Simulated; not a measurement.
The elements of this relaxed trial crystal are hidden behind letters.

```
lattice vectors (Å)
   6.0676    0.0000    0.0000
   0.0000    6.0676    0.0000
   0.0000    0.0000    6.0676
fractional positions
X 0.0000 0.0000 0.0000
Z 0.0000 0.5000 0.5000
Z 0.5000 0.0000 0.5000
Z 0.5000 0.5000 0.0000
Z 0.5000 0.0000 0.0000
Z 0.0000 0.5000 0.0000
Z 0.0000 0.0000 0.5000
Z 0.5000 0.5000 0.5000
```

The calculation used DFT PBE, scalar-relativistic, plane waves, PAW. Cutoff 420 eV, Γ-centred 6×6×6 mesh (8-atom cell), Gaussian smearing of 0.10 eV, no spin polarisation.

| Quantity | Value |
| --- | --- |
| Space group | Pm-3m (No. 221) |
| Conventional cell | a = 6.068 Å |
| Volume per atom | 27.92 Å³ |
| Density | 6.39 g/cm³ |
| Energy over the elements | +0.21 eV/atom |
| Gap on the 6×6×6 mesh of the 8-atom cell | 0 eV (a metal) |

Energies are uncorrected and count from the elements' standard states at the same level.

**Question.** X is a p-block element of period 3 and Z is a p-block element of period 5. Which elements are they?

**Answer.** X = Si, Z = Sn, so the formula is SiSn7. Density times volume gives a mean mass of 6.39 × 27.92/1.6605 = 107.4 u per atom, and this set has 107.4 u. Around Si lie 6 Sn at 3.03 Å; Sn on a site of symmetry 4/mmm is surrounded by 6 Sn at 3.03 Å; Sn on a second site of symmetry 4/mmm has 2 Si at 3.03 Å and 4 Sn at 3.03 Å; 1 more site not described. Other sets within the hints have nearly the same mass, so mass alone doesn't settle it; this one was computed.

A structure relaxed within its symmetry needn't be a true minimum. Another cell of the same search, in P-43m, lies 145 meV/atom lower, so this cell isn't the stable form at this level.

Run times: 3 of the runs behind this (PBE cell relaxation; inputs of 8 atoms) took 19 s to 2 min of wall time each, on one thread of Intel Xeon Platinum 8259CL (Skylake/Cascade Lake). Launch command: `dft run input.yaml --threads 1 --pin off --max-ram 2560MiB --backend cpu --events-out ev --progress --plain --runs-dir out`. The hosts were shared, and the program was a development build.
